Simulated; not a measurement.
# Si20H9: the cost of one run

Computed with an electronic-structure code (DFT HSE06, scalar-relativistic, plane waves, PAW, and further levels as typed in the inputs, unless a step's input says otherwise).

### Step 1. The structure to begin with

Symmetry: Pm, No. 6, monoclinic system. The conventional cell has a = 7.681 Å, b = 15.361 Å, c = 21.451 Å, α = 90.00°, β = 90.00°, γ = 90.00°. Si (site symmetry m) has 1 H at 1.50 Å as nearest neighbours. Si (site symmetry 1) is surrounded by 3 Si at 2.33 Å. Si (site symmetry m) is surrounded by 3 Si at 2.35 to 2.39 Å. Si (site symmetry 1) is surrounded by 3 Si at 2.33 to 2.39 Å. Around Si (site symmetry m) lie 3 Si at 2.34 to 2.35 Å. Si (site symmetry 1) is surrounded by 4 Si at 2.33 to 2.38 Å. Si (site symmetry 1) is surrounded by 4 Si at 2.33 to 2.40 Å. Only part of the 36 independent sites is listed.

Structure file:

```xyz
58
Lattice="7.6806 0.0000 0.0000 0.0000 15.3612 0.0000 0.0000 0.0000 21.4510" Properties=species:S:1:pos:R:3 pbc="T T T"
Si    0.7836    0.0000   13.7512
Si    1.0481    3.8739   13.2404
Si    0.6213    7.6806   14.0423
Si    1.0481   11.4872   13.2404
Si    3.1940    0.0000   13.7119
Si    3.2523    3.8313   13.9927
Si    2.8353    7.6806   13.2533
Si    3.2523   11.5299   13.9927
Si    0.0916    1.8785   12.4975
Si    0.0971    5.8879   12.5535
Si    0.0971    9.4733   12.5535
Si    0.0916   13.4827   12.4975
Si    3.7373    1.9857   12.5486
Si    3.7502    5.6528   12.5396
Si    3.7502    9.7084   12.5396
Si    3.7373   13.3755   12.5486
Si    1.9560    1.9104   11.0253
Si    1.9196    5.7613   11.0304
Si    1.9196    9.5999   11.0304
Si    1.9560   13.4508   11.0253
Si    5.7406    1.9253   11.2494
Si    5.7658    5.7625   11.2600
Si    5.7658    9.5987   11.2600
Si    5.7406   13.4358   11.2494
Si    1.9199    0.0000    9.6965
Si    1.9234    3.8337    9.7111
Si    1.9128    7.6806    9.7022
Si    1.9234   11.5275    9.7111
Si    5.7542    0.0000    9.8339
Si    5.7693    3.8440    9.8328
Si    5.7524    7.6806    9.8370
Si    5.7693   11.5172    9.8328
Si    0.0000    0.0000    8.4200
Si    0.0000    3.8403    8.4200
Si    0.0000    7.6806    8.4200
Si    0.0000   11.5209    8.4200
Si    3.8403    0.0000    8.4200
Si    3.8403    3.8403    8.4200
Si    3.8403    7.6806    8.4200
Si    3.8403   11.5209    8.4200
H     0.0000   -1.1600    7.5000
H     0.0000    1.1600    7.5000
H     0.0000    2.6803    7.5000
H     0.0000    5.0003    7.5000
H     0.0000    6.5206    7.5000
H     0.0000    8.8406    7.5000
H     0.0000   10.3609    7.5000
H     0.0000   12.6809    7.5000
H     3.8403   -1.1600    7.5000
H     3.8403    1.1600    7.5000
H     3.8403    2.6803    7.5000
H     3.8403    5.0003    7.5000
H     3.8403    6.5206    7.5000
H     3.8403    8.8406    7.5000
H     3.8403   10.3609    7.5000
H     3.8403   12.6809    7.5000
H     0.2116    0.0000   15.1393
H     3.6918    0.0000   15.1304
```

### Step 2. Single point: Si40H18 slab, no spin

The cell repeats along c, and a dipole correction in the vacuum removes the field between the copies.

Contents of input.yaml:

```yaml
crystal:
  lattice:
    - [7.680594, 0.0, 0.0]
    - [0.0, 15.361188, 0.0]
    - [0.0, 0.0, 21.451]
  atoms:
    - { symbol: Si, position: [0.102018, 0.0, 0.641052] }
    - { symbol: Si, position: [0.136462, 0.25219, 0.617241] }
    - { symbol: Si, position: [0.080887, 0.5, 0.65462] }
    - { symbol: Si, position: [0.136462, 0.74781, 0.617241] }
    - { symbol: Si, position: [0.415859, 0.0, 0.63922] }
    - { symbol: Si, position: [0.423444, 0.249416, 0.652312] }
    - { symbol: Si, position: [0.369155, 0.5, 0.61784] }
    - { symbol: Si, position: [0.423444, 0.750584, 0.652312] }
    - { symbol: Si, position: [0.011928, 0.122288, 0.582605] }
    - { symbol: Si, position: [0.012645, 0.383295, 0.585217] }
    - { symbol: Si, position: [0.012645, 0.616705, 0.585217] }
    - { symbol: Si, position: [0.011928, 0.877712, 0.582605] }
    - { symbol: Si, position: [0.486584, 0.129267, 0.584987] }
    - { symbol: Si, position: [0.488276, 0.367994, 0.584568] }
    - { symbol: Si, position: [0.488276, 0.632006, 0.584568] }
    - { symbol: Si, position: [0.486584, 0.870733, 0.584987] }
    - { symbol: Si, position: [0.254662, 0.124367, 0.513975] }
    - { symbol: Si, position: [0.249931, 0.375056, 0.514212] }
    - { symbol: Si, position: [0.249931, 0.624944, 0.514212] }
    - { symbol: Si, position: [0.254662, 0.875633, 0.513975] }
    - { symbol: Si, position: [0.747421, 0.125338, 0.524424] }
    - { symbol: Si, position: [0.750695, 0.375134, 0.524919] }
    - { symbol: Si, position: [0.750695, 0.624866, 0.524919] }
    - { symbol: Si, position: [0.747421, 0.874662, 0.524424] }
    - { symbol: Si, position: [0.249973, 0.0, 0.452029] }
    - { symbol: Si, position: [0.250428, 0.249568, 0.45271] }
    - { symbol: Si, position: [0.249047, 0.5, 0.452295] }
    - { symbol: Si, position: [0.250428, 0.750432, 0.45271] }
    - { symbol: Si, position: [0.749182, 0.0, 0.458435] }
    - { symbol: Si, position: [0.751159, 0.250241, 0.458385] }
    - { symbol: Si, position: [0.748956, 0.5, 0.458581] }
    - { symbol: Si, position: [0.751159, 0.749759, 0.458385] }
    - { symbol: Si, position: [0.0, 0.0, 0.392522] }
    - { symbol: Si, position: [0.0, 0.25, 0.392522] }
    - { symbol: Si, position: [0.0, 0.5, 0.392522] }
    - { symbol: Si, position: [0.0, 0.75, 0.392522] }
    - { symbol: Si, position: [0.5, 0.0, 0.392522] }
    - { symbol: Si, position: [0.5, 0.25, 0.392522] }
    - { symbol: Si, position: [0.5, 0.5, 0.392522] }
    - { symbol: Si, position: [0.5, 0.75, 0.392522] }
    - { symbol: H, position: [0.0, -0.075515, 0.349634] }
    - { symbol: H, position: [0.0, 0.075515, 0.349634] }
    - { symbol: H, position: [0.0, 0.174485, 0.349634] }
    - { symbol: H, position: [0.0, 0.325515, 0.349634] }
    - { symbol: H, position: [0.0, 0.424485, 0.349634] }
    - { symbol: H, position: [0.0, 0.575515, 0.349634] }
    - { symbol: H, position: [0.0, 0.674485, 0.349634] }
    - { symbol: H, position: [0.0, 0.825515, 0.349634] }
    - { symbol: H, position: [0.5, -0.075515, 0.349634] }
    - { symbol: H, position: [0.5, 0.075515, 0.349634] }
    - { symbol: H, position: [0.5, 0.174485, 0.349634] }
    - { symbol: H, position: [0.5, 0.325515, 0.349634] }
    - { symbol: H, position: [0.5, 0.424485, 0.349634] }
    - { symbol: H, position: [0.5, 0.575515, 0.349634] }
    - { symbol: H, position: [0.5, 0.674485, 0.349634] }
    - { symbol: H, position: [0.5, 0.825515, 0.349634] }
    - { symbol: H, position: [0.027554, 0.0, 0.705762] }
    - { symbol: H, position: [0.480663, 0.0, 0.705348] }
scf:
  occupations: { method: gaussian, width: 0.05 }
output: {}
hamiltonian:
  xc: hse06
kpoints:
  mp_grid: { grid: [2, 1, 1] }
efield:
  axis: 3
  dipole_correction: true
```

On the command line:

```sh
dft run input.yaml --threads 8 --pin off --max-ram 24576MiB --backend cpu --events-out ev --progress --plain --runs-dir out
```

What time and memory should one allow on 8 threads of Intel Xeon Platinum 8375C at 2.90GHz (Ice Lake), shared host?

About 2.8 min, with a peak of 7 GiB.
